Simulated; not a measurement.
Method: DFT PBE, scalar-relativistic, plane waves, PAW. All cells share a 420 eV cutoff and Γ-centred k meshes spaced at most about 0.3 Å⁻¹ (about 0.25 or finer for metals, 2π included). No spin polarisation in the final relaxations.

Temperature and zero-point effects are left out. All come from trial cells, and lower structures may exist.

Question: Order these relaxed structures of BaHf3H2 by energy, lowest first, with the energy over the lowest of them.
1.

```cif
data_structure
_symmetry_space_group_name_H-M 'P-3m1'
_symmetry_Int_Tables_number 164
_cell_length_a 4.7638
_cell_length_b 4.7638
_cell_length_c 7.2945
_cell_angle_alpha 90.000
_cell_angle_beta 90.000
_cell_angle_gamma 120.000
_cell_volume 143.36
loop_
_atom_site_label
_atom_site_type_symbol
_atom_site_symmetry_multiplicity
_atom_site_Wyckoff_symbol
_atom_site_fract_x
_atom_site_fract_y
_atom_site_fract_z
_atom_site_occupancy
Ba1 Ba 1 a 0.00000 0.00000 0.00000 1
Hf1 Hf 1 b 0.00000 0.00000 0.50000 1
Hf2 Hf 2 d 0.66667 0.33333 0.38996 1
H1 H 2 d 0.66667 0.33333 0.11485 1
```

2.

```cif
data_structure
_symmetry_space_group_name_H-M 'P4/mmm'
_symmetry_Int_Tables_number 123
_cell_length_a 4.3363
_cell_length_b 4.3363
_cell_length_c 6.2646
_cell_angle_alpha 90.000
_cell_angle_beta 90.000
_cell_angle_gamma 90.000
_cell_volume 117.80
loop_
_atom_site_label
_atom_site_type_symbol
_atom_site_symmetry_multiplicity
_atom_site_Wyckoff_symbol
_atom_site_fract_x
_atom_site_fract_y
_atom_site_fract_z
_atom_site_occupancy
Ba1 Ba 1 c 0.50000 0.50000 0.00000 1
Hf1 Hf 1 a 0.00000 0.00000 0.00000 1
Hf2 Hf 1 d 0.50000 0.50000 0.50000 1
Hf3 Hf 1 b 0.00000 0.00000 0.50000 1
H1 H 2 e 0.50000 0.00000 0.50000 1
```

3.

```cif
data_structure
_symmetry_space_group_name_H-M 'P6/mmm'
_symmetry_Int_Tables_number 191
_cell_length_a 6.3744
_cell_length_b 6.3744
_cell_length_c 3.0773
_cell_angle_alpha 90.000
_cell_angle_beta 90.000
_cell_angle_gamma 120.000
_cell_volume 108.29
loop_
_atom_site_label
_atom_site_type_symbol
_atom_site_symmetry_multiplicity
_atom_site_Wyckoff_symbol
_atom_site_fract_x
_atom_site_fract_y
_atom_site_fract_z
_atom_site_occupancy
Ba1 Ba 1 a 0.00000 0.00000 0.00000 1
Hf1 Hf 3 g 0.50000 0.00000 0.50000 1
H1 H 2 c 0.33333 0.66667 0.00000 1
```

4.

```cif
data_structure
_symmetry_space_group_name_H-M 'I4/mmm'
_symmetry_Int_Tables_number 139
_cell_length_a 4.9201
_cell_length_b 4.9201
_cell_length_c 8.8860
_cell_angle_alpha 90.000
_cell_angle_beta 90.000
_cell_angle_gamma 90.000
_cell_volume 215.11
loop_
_atom_site_label
_atom_site_type_symbol
_atom_site_symmetry_multiplicity
_atom_site_Wyckoff_symbol
_atom_site_fract_x
_atom_site_fract_y
_atom_site_fract_z
_atom_site_occupancy
Ba1 Ba 2 a 0.00000 0.00000 0.00000 1
Hf1 Hf 4 d 0.00000 0.50000 0.25000 1
Hf2 Hf 2 b 0.50000 0.50000 0.00000 1
H1 H 4 c 0.00000 0.50000 0.00000 1
```

Answer: 4 (0 meV/atom), 1 (39 meV/atom), 3 (124 meV/atom), 2 (492 meV/atom). Forms: 4 I4/mmm; 1 P-3m1; 3 P6/mmm; 2 P4/mmm. Counting H atoms around Ba and Hf (those within 1.25 times the shortest such distance or 1.15 times the sum of covalent radii, 1.27 where that leaves under three; the shortest distance is added where it exceeds 1.18 times the sum of covalent radii; a slash parts the counts of unlike sites): cell 4 has Ba 4, Hf 2/4; cell 1 has Ba 6, Hf 1/6 from 3.9 Å; cell 3 has Ba 6 from 3.7 Å, Hf 4; cell 2 has Ba 8 from 3.8 Å, Hf 4/8 from 3.8 Å. Even the lowest lies +0.25 eV/atom against the elements.

Spin–orbit coupling, which can matter for Hf, is left out. With hydrogen, zero-point motion can shift such differences by 10 meV/atom or more. Cells relaxed within their symmetry can be saddle points. Some types were kept out of the candidates beforehand, so the set may lack a known form.

Timing: 4 of the runs behind this (PBE cell relaxation; inputs of 6 atoms) needed 2 to 4.5 min of wall time each, on one thread of Intel Xeon Platinum 8259CL (Skylake/Cascade Lake). Launch command: `dft run input.yaml --threads 1 --pin off --max-ram 2560MiB --backend cpu --events-out ev --progress --plain --runs-dir out`. The hosts were shared, so the times are rough. The program was a development build.
